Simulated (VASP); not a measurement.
# Si: phonon dispersion from a supercell

Si, Fd-3m (no. 227), 2 atoms in the cell. PBE, phonon dispersion from a supercell; PAW potentials Si (PBE set).

Geometry: relaxed with this functional; Supercell: 3 × 3 × 3.

## Input

INCAR.step1:
```
SYSTEM = Si
PREC = Accurate
ENCUT = 390
EDIFF = 1E-7
ISMEAR = 0
SIGMA = 0.02
LREAL = .False.
LASPH = .True.
ALGO = Normal
NELM = 120
LWAVE = .False.
LCHARG = .False.
GGA = PE
LPHON_DISPERSION = .True.
PHON_NWRITE = -2
KPAR = 2
IBRION = 6
NFREE = 2
POTIM = 0.015
NSW = 1
ISIF = 2
```

INCAR.step2, as INCAR.step1 but for:
```
+ CHECKPOINT_FD = CONTINUE
+ PHON_DOS = 1
```

KPOINTS:
```
Automatic mesh
0
Gamma
  3 3 3
  0 0 0
```

QPOINTS.step1:
```
path GXWKGLUWLK,UX
8
line-mode
reciprocal
 0.0000000000  0.0000000000  0.0000000000  G
 0.5000000000  0.0000000000  0.5000000000  X

 0.5000000000  0.0000000000  0.5000000000  X
 0.5000000000  0.2500000000  0.7500000000  W

 0.5000000000  0.2500000000  0.7500000000  W
 0.3750000000  0.3750000000  0.7500000000  K

 0.3750000000  0.3750000000  0.7500000000  K
 0.0000000000  0.0000000000  0.0000000000  G

 0.0000000000  0.0000000000  0.0000000000  G
 0.5000000000  0.5000000000  0.5000000000  L

 0.5000000000  0.5000000000  0.5000000000  L
 0.6250000000  0.2500000000  0.6250000000  U

 0.6250000000  0.2500000000  0.6250000000  U
 0.5000000000  0.2500000000  0.7500000000  W

 0.5000000000  0.2500000000  0.7500000000  W
 0.5000000000  0.5000000000  0.5000000000  L

 0.5000000000  0.5000000000  0.5000000000  L
 0.3750000000  0.3750000000  0.7500000000  K

 0.6250000000  0.2500000000  0.6250000000  U
 0.5000000000  0.0000000000  0.5000000000  X
```

QPOINTS.step2:
```
q mesh
0
Gamma
  12 12 12
  0 0 0
```

POSCAR:
```
Si
 1.0000000000000000
     0.0000000000000000    8.2026869749489144    8.2026869749489144
     8.2026869749489144    0.0000000000000000    8.2026869749489144
     8.2026869749489144    8.2026869749489144    0.0000000000000000
 Si
  54
Direct
  0.1666666666666667  0.1666666666666667  0.1666666666666667
  0.1666666666666666  0.1666666666666666  0.4999999999999999
  0.1666666666666666  0.1666666666666666  0.8333333333333334
  0.1666666666666666  0.4999999999999998  0.1666666666666667
  0.1666666666666665  0.4999999999999998  0.5000000000000000
  0.1666666666666666  0.4999999999999996  0.8333333333333334
  0.1666666666666667  0.8333333333333334  0.1666666666666666
  0.1666666666666666  0.8333333333333333  0.4999999999999999
  0.1666666666666668  0.8333333333333331  0.8333333333333331
  0.4999999999999998  0.1666666666666666  0.1666666666666667
  0.4999999999999998  0.1666666666666665  0.5000000000000000
  0.4999999999999996  0.1666666666666666  0.8333333333333334
  0.4999999999999999  0.4999999999999999  0.1666666666666666
  0.4999999999999999  0.4999999999999999  0.4999999999999999
  0.4999999999999999  0.4999999999999999  0.8333333333333330
  0.4999999999999998  0.8333333333333333  0.1666666666666667
  0.4999999999999997  0.8333333333333330  0.5000000000000001
  0.4999999999999997  0.8333333333333330  0.8333333333333333
  0.8333333333333335  0.1666666666666668  0.1666666666666665
  0.8333333333333333  0.1666666666666666  0.4999999999999999
  0.8333333333333331  0.1666666666666668  0.8333333333333331
  0.8333333333333334  0.4999999999999999  0.1666666666666666
  0.8333333333333331  0.4999999999999998  0.5000000000000000
  0.8333333333333331  0.4999999999999998  0.8333333333333331
  0.8333333333333331  0.8333333333333331  0.1666666666666668
  0.8333333333333331  0.8333333333333331  0.5000000000000000
  0.8333333333333331  0.8333333333333331  0.8333333333333331
  0.2500000000000000  0.2500000000000000  0.2500000000000000
  0.2500000000000000  0.2500000000000000  0.5833333333333333
  0.2500000000000000  0.2500000000000000  0.9166666666666666
  0.2500000000000001  0.5833333333333333  0.2499999999999999
  0.2500000000000000  0.5833333333333333  0.5833333333333333
  0.2500000000000002  0.5833333333333336  0.9166666666666664
  0.2500000000000000  0.9166666666666666  0.2500000000000000
  0.2500000000000001  0.9166666666666669  0.5833333333333331
  0.2500000000000002  0.9166666666666669  0.9166666666666664
  0.5833333333333333  0.2500000000000001  0.2499999999999999
  0.5833333333333333  0.2500000000000000  0.5833333333333333
  0.5833333333333336  0.2500000000000002  0.9166666666666664
  0.5833333333333333  0.5833333333333333  0.2500000000000000
  0.5833333333333333  0.5833333333333333  0.5833333333333333
  0.5833333333333333  0.5833333333333333  0.9166666666666667
  0.5833333333333333  0.9166666666666666  0.2500000000000000
  0.5833333333333335  0.9166666666666670  0.5833333333333330
  0.5833333333333334  0.9166666666666666  0.9166666666666666
  0.9166666666666666  0.2500000000000000  0.2500000000000000
  0.9166666666666667  0.2500000000000000  0.5833333333333333
  0.9166666666666669  0.2500000000000002  0.9166666666666664
  0.9166666666666665  0.5833333333333331  0.2500000000000001
  0.9166666666666670  0.5833333333333335  0.5833333333333330
  0.9166666666666666  0.5833333333333334  0.9166666666666666
  0.9166666666666666  0.9166666666666666  0.2500000000000000
  0.9166666666666666  0.9166666666666666  0.5833333333333334
  0.9166666666666666  0.9166666666666666  0.9166666666666666
```

Commands (each step's output is kept before the next begins):
```
cat potpaw_PBE.64/Si/POTCAR > POTCAR
cp INCAR.step1 INCAR
cp QPOINTS.step1 QPOINTS
mpirun -np 8 vasp_std > vasp.out
cp INCAR.step2 INCAR
cp QPOINTS.step2 QPOINTS
mpirun -np 8 vasp_std > vasp.out
```

## Result

- Vibrational free energy at 300 K (eV/atom): 0.0336
- Highest frequency (cm⁻¹): 503
- Zero-point energy (eV/atom): 0.0604
- Vibrational entropy at 300 K (k_B/atom): 2.374

Frequencies at the special points (cm⁻¹):

| point | branches |
|---|---|
| X | 129, 129, 398, 398, 438, 438 |
| W | 186, 186, 354, 354, 454, 454 |
| K | 144, 202, 353, 369, 445, 463 |
| L | 106, 106, 373, 392, 474, 474 |
| U | 144, 202, 353, 369, 445, 463 |

Harmonic vibrations by temperature:

| K | free energy (meV/atom) | entropy (k_B/atom) | C_V (k_B/atom) |
|---|---|---|---|
| 0 | 60.4 | 0.000 | 0.000 |
| 50 | 60.3 | 0.106 | 0.306 |
| 100 | 59.0 | 0.513 | 0.930 |
| 200 | 50.4 | 1.491 | 1.918 |
| 300 | 33.6 | 2.374 | 2.407 |
| 400 | 9.9 | 3.101 | 2.637 |
| 600 | -53.7 | 4.214 | 2.828 |
| 800 | -133.7 | 5.039 | 2.901 |
| 1000 | -226.3 | 5.690 | 2.936 |

Limits: the cell was relaxed beforehand at a higher cutoff and on a dense mesh; whether these settings would do for relaxing it wasn't tried; k meshes are divided by the supercell and rounded up, and q points that don't fit into a supercell are interpolated.

VASP 6.6.1 took 408 s on 8 cores (Intel Xeon Platinum 8488C (Sapphire Rapids)), a shared host.
